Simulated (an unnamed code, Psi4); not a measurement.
# A small benchmark: atomisation enthalpy at 298 K

7 molecules with nitrogen; the atomisation enthalpy at 298 K in kJ/mol, computed less measured. Shapes, held fixed at every level: PBE0-D4/def2-TZVP. Flexible molecules stand in one conformer, not always the lowest. Thermal terms are harmonic and unscaled (PBE0-D4/def2-TZVP); the spin-orbit lowering of the free atoms is taken from their spectra. Programs: unnamed code, Psi4 1.11. Measured values: Active Thermochemical Tables, CRC Handbook of Chemistry and Physics.

Levels: A = HF/STO-3G; B = SPW92/def2-TZVPP; C = wB97M-V/def2-TZVPP; D = CCSD/def2-TZVPP.

| molecule | from tabulated heats | A | B | C | D |
| --- | --- | --- | --- | --- | --- |
| N2H (dinitrogen monohydride) | 913 | -725 | +227 | +18 | -88 |
| HOCN (cyanic acid) | 1671 | -880 | +354 | +6 | -121 |
| NH3 (SMILES N) | 1172 | -368 | +158 | +3 | -53 |
| N2H3 (hydrazinyl radical) | 1374 | -653 | +297 | +23 | -94 |
| C2H3N (SMILES [C-]#[N+]C) | 2397 | -610 | +359 | +1 | -136 |
| CH3NO (formamide) | 2286 | -903 | +424 | +9 | -134 |
| CH4N2O (urea) | 3029 | -1294 | +579 | +14 | -190 |

Question: Which level does best on this set, which worst, and which err to one side?

Answer: 
```csv
level,kind,mean error,mean absolute error,worst case
HF/STO-3G,Hartree–Fock,-776.1,776.1,CH4N2O
SPW92/def2-TZVPP,LDA,+342.6,342.6,CH4N2O
wB97M-V/def2-TZVPP,range-separated hybrid,+10.6,10.6,N2H3
CCSD/def2-TZVPP,coupled cluster or CI,-116.6,116.6,CH4N2O
```

On this set wB97M-V/def2-TZVPP has the smallest mean absolute error and HF/STO-3G the largest. HF/STO-3G is too low in 7 of 7; SPW92/def2-TZVPP is too high in 7 of 7; wB97M-V/def2-TZVPP is too high in 7 of 7; CCSD/def2-TZVPP is too low in 7 of 7. The tabulated values of C2H3N, CH4N2O are in doubt (older tables, estimates, or at odds with other calculations) and kept here. Over the 5 molecules whose values aren't doubted the mean absolute errors are A 705.8; B 292.0; C 11.8; D 98.0. For SPW92/def2-TZVPP and CCSD/def2-TZVPP the error grows with the size of the molecule. Hartree–Fock lacks correlation and underbinds. Rows in very small basis sets show the basis more than the method. Correlated wave functions converge slowly with the basis. CCSD also lacks the triples, which bind further. Spin contamination: N2H (⟨S²⟩ up to 0.92). Open shells run unrestricted. The set is small.

Timing: wB97M-V/def2-TZVPP single point in the unnamed code (7 runs, 3 to 8 atoms), 0.9 to 4.7 s each on 2 to 4 threads; PBE0-D4/def2-TZVP vibrational analysis in the unnamed code (7 runs, 3 to 8 atoms), 7 to 42 s each on 2 to 4 threads. The times give a sense of scale. The hosts were shared, and the unnamed code was a development build.
